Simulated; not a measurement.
**GdBi (rocksalt): which electronic and magnetic state is lowest**

One table from this session's results is given with a row withheld; the runs are named, their logs left out.

Method: DFT PBE+U (U_eff = 6 eV on Gd 4f), scalar-relativistic, plane waves, PAW.

5 further runs of the same task are left out: 1 that didn't finish, 4 set aside as unsound or not needed.

### The system as given

The structure is cubic, space group Fm-3m (No. 225). The conventional cell has a = 6.398 Å, b = 6.398 Å, c = 6.398 Å, α = 90.00°, β = 90.00°, γ = 90.00°. Gd (site symmetry m-3m) has 6 Bi at 3.20 Å as nearest neighbours. Bi (site symmetry m-3m) has 6 Gd at 3.20 Å as nearest neighbours.

Structure file:

```
CELL_PARAMETERS angstrom
0.00000 3.19917 3.19917
3.19917 0.00000 3.19917
3.19917 3.19917 0.00000
ATOMIC_POSITIONS crystal
Gd 0.50000 0.50000 0.50000
Bi 0.00000 0.00000 0.00000
```

This cell comes from an earlier session at PBE+U (U_eff = 6 eV on Gd 4f): 32.742 Å³/atom at 0.00 GPa, on a 8×8×8 mesh, no gap, moments in the atoms' spheres Gd 7.07; Bi -0.08 μB.

Set-up of the first run:

input.yaml reads:

```yaml
crystal:
  lattice:
    - [0.0, 3.1991659375, 3.1991659375]
    - [3.1991659375, 0.0, 3.1991659375]
    - [3.1991659375, 3.1991659375, 0.0]
  atoms:
    - { symbol: Gd, position: [0.5, 0.5, 0.5] }
    - { symbol: Bi, position: [0.0, 0.0, 0.0] }
basis:
  ecutwfc: 420
  ecutrho_ratio: 4
kpoints:
  mp_grid: { grid: [8, 8, 8] }
hamiltonian:
  xc: pbe
  hubbard: { sites: [{ species: Gd, l: f, u_eff: 6.0 }] }
scf:
  occupations: { method: gaussian, width: 0.05 }
output:
  forces: true
  stress: true
  eigenvalues: true
  populations: true
  hubbard: { sites: [{ species: Gd, l: f }] }
```

Run with:

```console
> dft run input.yaml --threads 4 --pin off --max-ram 9216MiB --backend cpu --events-out ev --progress --plain --runs-dir out
```

Among the steps run: No spin polarisation; Seeding on a coarse mesh: antiferromagnetic, doubled cell, propagation vector (0, 0, 1/2); Antiferromagnetic, doubled cell, propagation vector (0, 0, 1/2); Seeding on a coarse mesh: antiferromagnetic, doubled cell, propagation vector (0, 1/2, 1/2); Antiferromagnetic, doubled cell, propagation vector (0, 1/2, 1/2); Seeding on a coarse mesh: small parallel starting moments; Small parallel starting moments.

One table of the session follows, with a row left open; its other results are not shown here.

It belongs to the step «The magnetic starts side by side». 

| start | from the base state (meV/atom) | pressure (GPa) |
| --- | --- | --- |
| ferromagnetic | 0.0 | 0.00 |
| no spin polarisation | 5446.0 | 0.69 |
| antiferromagnetic, doubled cell, propagation vector (0, 0, 1/2) | ? | ? |
| antiferromagnetic, doubled cell, propagation vector (0, 1/2, 1/2) | -3.6 | -0.03 |
| small parallel starting moments | 0.0 | 0.00 |

Q: Estimate the row for antiferromagnetic, doubled cell, propagation vector (0, 0, 1/2) from the others.

**Answer.** from the base state (meV/atom): -7.4; pressure (GPa): 0.01. In the column «from the base state (meV/atom)» it is the lowest.

Propagation vectors are in units of the typed cell's reciprocal vectors.

Caveats from the session: Warnings in the runs' records: filled band counts differ across k points, negative dielectric reading, stability check not made, given moment on shells.

Timing: 8 of the runs behind this (PBE+U single point; inputs of 2 to 4 atoms) took 2.8 to 14 s of wall time each (median 7.1 s), on 4 threads of Intel Xeon Platinum 8259CL (Skylake/Cascade Lake). The hosts were shared, so the times are rough. The program was a development build.
